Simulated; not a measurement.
All numbers below come from DFT PBE, scalar-relativistic, plane waves, PAW. All cells share a 420 eV cutoff and Γ-centred k meshes spaced at most about 0.3 Å⁻¹ (about 0.25 or finer for metals, 2π included). No spin polarisation.

Temperature and zero-point effects are left out.

Two relaxed structures of CdGa2O3:

A.

```xyz
6
Lattice="2.9851 1.7234 2.7499 -2.9851 1.7234 2.7499 0.0000 -3.4469 2.7499" Properties=species:S:1:pos:R:3 pbc="T T T"
Cd    0.0000    0.0000    4.1249
Ga    0.0000    0.0000    6.7698
Ga    0.0000    0.0000    1.4799
O     1.4926   -0.8617    2.7499
O     0.0000    1.7234    2.7499
O    -1.4926   -0.8617    2.7499
```

B.

```xyz
6
Lattice="3.1608 0.0000 0.0000 0.0000 3.1608 0.0000 0.0000 0.0000 8.4431" Properties=species:S:1:pos:R:3 pbc="T T T"
Cd    0.0000    0.0000    0.0000
Ga    0.0000    1.5804    5.3630
Ga    1.5804    0.0000    3.0802
O     1.5804    1.5804    0.0000
O     0.0000    1.5804    3.2994
O     1.5804    0.0000    5.1438
```

Question: Which is lower in energy, and by how much?

Answer: B is lower, by 100 meV/atom. A has space group R-3m (No. 166), 14.1 Å³/atom and no gap on its mesh; B has space group P-4m2 (No. 115), 14.1 Å³/atom and no gap. Counting O atoms around Cd and Ga (those within 1.25 times the shortest such distance or 1.15 times the sum of covalent radii), A has Cd 6, Ga 3 and B has Cd 4, Ga 5. In A, around Cd lie 6 O at 2.20 Å and 2 Ga at 2.64 Å; Ga is surrounded by 3 O at 2.14 Å and 1 Cd at 2.64 Å; O has 2 Ga at 2.14 Å and 2 Cd at 2.20 Å. In B, Cd is surrounded by 4 O at 2.24 Å; around Ga lie 1 O at 2.06 Å and 4 O at 2.25 Å; O on a site of symmetry -4m2 is surrounded by 4 Cd at 2.24 Å; 1 more site not described. Both come from invented guesses.

Weakly bound directions are ill-defined at this level, which has no dispersion term (P-4m2), and this can change margins and order among such cells. Cells relaxed within their symmetry can be saddle points.
